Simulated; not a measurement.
# Energy ranking of HfSi3O2 structures

The calculation used DFT PBE, scalar-relativistic, plane waves, PAW. All cells share a 420 eV cutoff and Γ-centred k meshes spaced at most about 0.3 Å⁻¹ (about 0.25 or finer for metals, 2π included). No spin polarisation.

Formation energies are uncorrected and refer to the elements' standard structures at the same level (O₂ as a molecule).

All energies are static (0 K, no zero-point motion). Only the structures computed here compete, so a lower one can exist. No dispersion correction is applied, so the spacing and binding between layers, chains or molecules are poorly described (Cmcm), and this can change margins and order among such cells. These runs have no spin–orbit coupling, which can matter for Hf.

Invented guesses were relaxed alike, and ends that match in structure were merged. ΔE counts from the first row. Coordination counts O atoms around Hf and Si (those within 1.25 times the shortest such distance or 1.15 times the sum of covalent radii; the shortest distance is added where it is long for a bond; a slash parts the counts of unlike sites). The ends were matched against large subsets of the Crystallography Open Database and the Materials Project, so a missing match doesn't prove that a structure is unreported.

| # | reached from | type and space group | atoms | Å³/atom | coordination | ΔE (meV/atom) | gap on mesh (eV) | in databases |
| --- | --- | --- | --- | --- | --- | --- | --- | --- |
| 1 | a cell proposed by chemical analogy | Cmcm (No. 63) | 12 | 14.4 | Hf 4, Si 1/2 from 3.2 Å | 0 | 0.00 | no match |
| 2 | Ca2Zn3Ga type (Cm) | Cm (No. 8) | 6 | 19.4 | Hf 3, Si 1/6 from 3.3 Å | 122 | 0.00 | no match |
| 3 | a cell proposed by chemical analogy | P-3m1 (No. 164) | 6 | 14.6 | Hf 6, Si 1/6 from 3.7 Å | 224 | 0.00 | no match |

The lowest: Space group Cmcm (No. 63), orthorhombic, a = 3.732 Å, b = 24.761 Å, c = 3.733 Å. Hf has 4 O at 2.10 Å and 4 Si at 2.93 Å; around Si on its first site lie 4 Si at 2.64 Å, 4 Hf at 2.93 Å and 2 O at 3.22 Å; around Si on its second site lies 1 O at 1.75 Å; around Si on its third site lies 1 O at 1.75 Å; around O on its first site lie 1 Si at 1.75 Å, 2 Hf at 2.10 Å, 4 O at 2.64 Å and 5 Si at 3.17–3.22 Å; 1 more site not described. Its energy over the elements is −1.27 eV/atom. A negative formation energy is needed for stability but isn't enough: competing phases decide. An observed structure of this formula, if there is one, may be missing.

```cif
data_structure
_symmetry_space_group_name_H-M 'Cmcm'
_symmetry_Int_Tables_number 63
_cell_length_a 3.7317
_cell_length_b 24.7611
_cell_length_c 3.7332
_cell_angle_alpha 90.000
_cell_angle_beta 90.000
_cell_angle_gamma 90.000
_cell_volume 344.94
loop_
_atom_site_label
_atom_site_type_symbol
_atom_site_symmetry_multiplicity
_atom_site_Wyckoff_symbol
_atom_site_fract_x
_atom_site_fract_y
_atom_site_fract_z
_atom_site_occupancy
Hf1 Hf 4 c 0.00000 0.84135 0.75000 1
Si1 Si 4 c 0.00000 0.75002 0.25000 1
Si2 Si 4 c 0.50000 0.95093 0.75000 1
Si3 Si 4 c 0.00000 0.95087 0.25000 1
O1 O 4 c 0.50000 0.88013 0.75000 1
O2 O 4 c 0.00000 0.88015 0.25000 1
```

The second: Space group Cm (No. 8), monoclinic, a = 10.633 Å, b = 4.023 Å, c = 7.059 Å, β = 129.4°. Hf has 1 O at 1.92 Å, 2 O at 2.07 Å and 3 Si at 2.77–2.79 Å; around Si on its first site lie 3 Si at 2.32–2.39 Å and 1 Hf at 2.77 Å; around Si on its second site lie 1 O at 1.81 Å, 2 Si at 2.32–2.39 Å and 2 Hf at 2.79 Å; around O on its first site lie 1 Si at 1.81 Å and 2 Hf at 2.07 Å; 2 more sites not described. The shortest distance is 1.75 Å (Si–O) in the first and 1.70 Å (Si–O) in the second. The second holds Si–Si nets (shortest 2.32 Å); in the first the shortest Si–Si distance is 2.64 Å, near bonding range too. Cells relaxed within their symmetry can be saddle points. Some structure types and database cells were kept out of the candidates from the start, so a known form may be missing.

The ranking follows neither Hf–O coordination nor density: six-coordinate Hf gives the highest energy, and the Cm cell lies below it despite being much more open. The lowest structure also gives up the normal covalent Si–Si bonds of the Cm cell for nearly square silicon sheets with stretched contacts at 2.64 Å. Four Hf–O bonds, together with Hf–Si contacts and delocalised bonding within the sheets, probably compensate for this. Such multicentre Si p bonding would also fit the absence of a gap.

The formation energy of −1.27 eV/atom mainly reflects the strong affinity of Hf and Si for oxygen, and says little about whether this oxygen-poor composition can persist. With Hf counted as tetravalent and O as divalent, the silicon is formally neutral on average, so the composition equals HfO₂ plus elemental Si. Given the exceptional stability of HfO₂ and the strong tetrahedral bonding in silicon, separation into these two phases is the likely outcome, even for the lowest structure.
